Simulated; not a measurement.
**GdB2 (AlB2 type): zero-pressure volume and bulk modulus with r²SCAN + D4**

The task here is to estimate one member of a computed series from the others.

Computed with an electronic-structure code (DFT r²SCAN + D4 with U = 4 eV on Gd 4f, scalar-relativistic, plane waves, PAW, unless a step's input says otherwise).

2 further runs of the same task are left out: 2 set aside as unsound or not needed.

## The starting structure

It takes space group P6/mmm (No. 191, hexagonal). Conventional cell: a = 3.306 Å, b = 3.306 Å, c = 3.957 Å, α = 90.00°, β = 90.00°, γ = 120.00°. Around Gd (site symmetry 6/mmm) lie 12 B at 2.75 Å. B (site symmetry -6m2) has 3 B at 1.91 Å and 6 Gd at 2.75 Å as nearest neighbours.

Coordinates:

```
Gd B
1.0
     3.30612    0.00000    0.00000
    -1.65306    2.86318    0.00000
     0.00000    0.00000    3.95717
Gd B
1 2
Direct
  0.00000 0.00000 0.00000
  0.33333 0.66667 0.50000
  0.66667 0.33333 0.50000
```

This cell comes from an earlier session at PBE+U (U_eff = 6 eV on Gd 4f): 12.486 Å³/atom at 0.14 GPa, on a 8×8×6 mesh, metallic, moments in the atoms' spheres Gd 7.05 μB.

Set-up of the first run:

input.yaml reads:

```yaml
crystal:
  lattice:
    - [3.3061152013, 0.0, 0.0]
    - [-1.6530576006, 2.8631797522, 0.0]
    - [0.0, 0.0, 3.9571721614]
  atoms:
    - { symbol: Gd, position: [0.0, 0.0, 0.0], spin: 7.75 }
    - { symbol: B, position: [0.3333333333, 0.6666666667, 0.5] }
    - { symbol: B, position: [0.6666666667, 0.3333333333, 0.5] }
basis:
  ecutwfc: 500
  ecutrho_ratio: 4
kpoints:
  mp_grid: { grid: [8, 8, 6] }
hamiltonian:
  xc: r2scan
  dispersion: d4
  hubbard: { sites: [{ species: Gd, l: f, u_eff: 4.0 }] }
scf:
  occupations: { method: gaussian, width: 0.05 }
  lower_state_search: "off"
output:
  forces: true
  stress: true
  eigenvalues: true
  populations: true
magnetization:
  spin_polarized: true
relax:
  f_tol: 0.02
  max_steps: 40
  cell: { stress_tol: 0.2, fix: [volume] }
checkpoint:
  read: start.run
  write: ck
  compress: false
  write_wavefunctions: false
  write_every: 100000
```

start.run holds the state of a PBE+U run on this cell.

Started as:

```sh
dft run input.yaml --threads 4 --pin off --max-ram 6144MiB --backend cpu --events-out ev --progress --plain --runs-dir out
```

Among the steps run: At the given cell; Stepping to 12.374 Å³/atom; Volume × 0.98 of the new zero; Volume × 1.02 of the new zero; Volume × 0.96 of the new zero; Volume × 1.04 of the new zero.

One of the session's tables, all rows but one given; the rest of the session is left out.

It belongs to the step «Energy and pressure against volume». 

```
volume (Å³/atom)  energy (meV/atom)  pressure (GPa)
          11.879              10.42            7.07
          12.126               2.47            3.32
          12.374               0.00            0.02
          12.621                  ?               ?
          12.869               8.83           -5.48
```

**Question.** Estimate the row for volume (Å³/atom) = 12.621.

Worked estimate for «energy (meV/atom)». A straight line through the neighbours (12.374, 0.00) and (12.869, 8.83) gives 0.00 + (8.83 − 0.00) × (12.621 − 12.374) / (12.869 − 12.374) = 4.41; a parabola fitted to 3 rows on both sides gives 2.11.

**Answer.** energy (meV/atom): 2.27; pressure (GPa): -2.91. In «energy (meV/atom)» the line misses by +2.14 and the parabola by -0.16.

Limits of these values: Warnings in the runs' records: filled band counts differ across k points.

Time and hardware: 7 of the runs behind this (inputs of 3 atoms) took 5.6 to 14 s of wall time each (median 9.6 s), on 4 threads of Arm Neoverse V1. Among them: PBE+U fixed-volume relaxation, 5.6 s. The hosts were shared, so the times are rough. The program was a development build.
